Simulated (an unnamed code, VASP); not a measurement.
MgTe: VASP beside the unnamed code

File POSCAR:

```
MgTe
1.0
    3.9799262913      0.0000000000      0.0000000000
   -1.9899631456      3.4467172734      0.0000000000
    0.0000000000      0.0000000000      7.0696351960
Mg Te
2 2
Direct
    0.0000000000      0.0000000000      0.0000000000
    0.0000000000      0.0000000000      0.5000000000
    0.3333333333      0.6666666667      0.2500000000
    0.6666666667      0.3333333333      0.7500000000
```

INCAR.step1

```
PREC = Accurate
ENCUT = 520
ISMEAR = 0
SIGMA = 0.01
LREAL = False
LASPH = True
NELM = 100
NBANDS = 16
GGA = PE
ALGO = Normal
EDIFF = 1E-4
LWAVE = True
LCHARG = False
```

INCAR.step2

```
PREC = Accurate
ENCUT = 520
EDIFF = 1E-6
ISMEAR = 0
SIGMA = 0.01
LREAL = False
LASPH = True
NELM = 100
ALGO = Normal
ISIF = 2
LWAVE = False
LCHARG = False
METAGGA = R2SCAN
LMIXTAU = True
NBANDS = 16
ISTART = 1
```

File KPOINTS:

```
regular mesh
0
Gamma
  12 12 4
```

Input for the unnamed code:

```yaml
crystal:
  lattice:
    - [3.9799262913, 0.0, 0.0]
    - [-1.9899631456, 3.4467172734, 0.0]
    - [0.0, 0.0, 7.069635196]
  atoms:
    - { symbol: Mg, position: [0.0, 0.0, 0.0] }
    - { symbol: Mg, position: [0.0, 0.0, 0.5] }
    - { symbol: Te, position: [0.3333333333, 0.6666666667, 0.25] }
    - { symbol: Te, position: [0.6666666667, 0.3333333333, 0.75] }
kpoints:
  mp_grid: { grid: [12, 12, 4] }
  band_path:
    path:
      - [0.0, 0.0, 0.0]
      - [0.5, 0.0, 0.0]
      - [0.3333333333, 0.3333333333, 0.0]
      - [0.0, 0.0, 0.5]
      - [0.5, 0.0, 0.5]
      - [0.3333333333, 0.3333333333, 0.5]
      - [-0.041667, 0.0, 0.0]
    npoints: 1
hamiltonian:
  xc: r2scan
scf:
  occupations: { method: fixed }
  n_extra_bands: 5
output:
  forces: true
  stress: true
  eigenvalues: true
```

Change from the starting cell: epitaxial_xy strain -5.5%.

Alike in both runs: task single point; functional r2SCAN; k mesh 12 × 12 × 4; no spin polarisation.

|  | VASP | unnamed code |
| --- | --- | --- |
| version | VASP 6.6.1 | unnamed code |
| potentials or method | VASP PAW PBE potentials, release 64 (Mg, Te) | plane waves, PAW |
| plane-wave cutoff (eV) | 520 | 500 |
| occupations | gaussian, width 0.01 eV | fixed |
| valence electrons in the cell | 16 | 52 |

```tsv
	VASP	unnamed code	unnamed code less VASP
gap on the k mesh at the Fermi level (eV)	0.96	1.01	+0.042
pressure (GPa)	4.7	4.8	+0.13
largest component of the traceless stress (GPa)	4.86	4.81	-0.048
```

The two sets of potentials don't hold the same shells in valence.

Caveats: the PAW data sets were made with another functional, which shifts forces and pressure a little (VASP); spin-orbit coupling is left out, which moves the levels of the heavy elements. A k mesh can miss the band edges.

Time and hardware:

|  | VASP | unnamed code |
| --- | --- | --- |
| wall time | not given | 11 s |
| run on | 1 core | 4 threads |
| processor | Intel Xeon 6975P-C (Granite Rapids) | not recorded |
| launch command | `mpirun -np 1 vasp_std > vasp.out` | `dft run input.yaml --threads 4 --pin off --max-ram 3686MiB --backend cpu --events-out ev --progress --plain --runs-dir out` |

Each time is that of a single run on a shared host, so it is rough. A run may also have computed things that aren't shown. The unnamed code was a development build.
